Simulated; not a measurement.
Here is an unrelaxed guess for Ge3MoRu.

```xyz
5
Lattice="4.2534 0.0000 0.0000 0.0000 4.2534 0.0000 0.0000 0.0000 4.2534" Properties=species:S:1:pos:R:3 pbc="T T T"
Ge    0.0000    2.1267    2.1267
Ge    2.1267    0.0000    2.1267
Ge    2.1267    2.1267    0.0000
Mo    2.1267    2.1267    2.1267
Ru    0.0000    0.0000    0.0000
```

Computed with an electronic-structure code, DFT PBE, scalar-relativistic, plane waves, PAW. Plane waves to 420 eV, a k mesh through Γ of 4×4×4 on the computed 5-atom cell and Gaussian smearing (0.10 eV); no spin polarisation.

The zero of energy is the elements' standard structures at the same level; no fitted shifts are applied.

Question: Estimate its pressure, forces and energy as it stands.

Answer: The pressure is 60.7 GPa (it wants to expand), the largest force is 0.00 eV/Å (symmetry fixes the atoms), and the energy is +2.10 eV/atom against the elements. The shortest distance is 2.13 Å.

Question: How much does it gain on relaxing, and where does it end?

Answer: Relaxing gains about 1.0 eV/atom (the start's value is from the coarse mesh, so the gain is rough) in 12 ionic steps and ends at +1.09 eV/atom on the finer mesh. The symmetry stays Pm-3m (No. 221). The end has the antiperovskite type. The volume per atom grows by 46.5 %, from 15.4 to 22.5 Å³. The shortest distance goes from 2.13 Å (Ge–Mo) to 2.42 Å (Ge–Mo). Conventional cell: a = 4.830 Å. Ge has 2 Mo at 2.42 Å, 4 Ru at 3.42 Å and 8 Ge at 3.42 Å; around Mo lie 6 Ge at 2.42 Å; around Ru lie 12 Ge at 3.42 Å.

The last run used collinear spin, an 8×8×8 mesh for its 5-atom cell and Gaussian smearing of 0.10 eV. The magnetic state reached may not be the lowest. The relaxation can't lower the symmetry of the start. Symmetry constrained the relaxation, so the result can be a saddle point. Another cell of Ge3MoRu relaxed alike but without spin, in P4mm, lies 0.51 eV/atom lower, so this cell isn't the stable form at this level.

Wall times with 5 atoms in the input, where recorded: PBE single point (2 runs), 2 to 8.1 s each; PBE cell relaxation (3 runs), 18 s to 2.5 min each. They ran on one thread of Arm Neoverse V2. Launch command: `dft run input.yaml --threads 1 --pin off --max-ram 2560MiB --backend cpu --events-out ev --progress --plain --runs-dir out`. Each time covers all that its run computed. The hosts were shared, and the program was a development build.
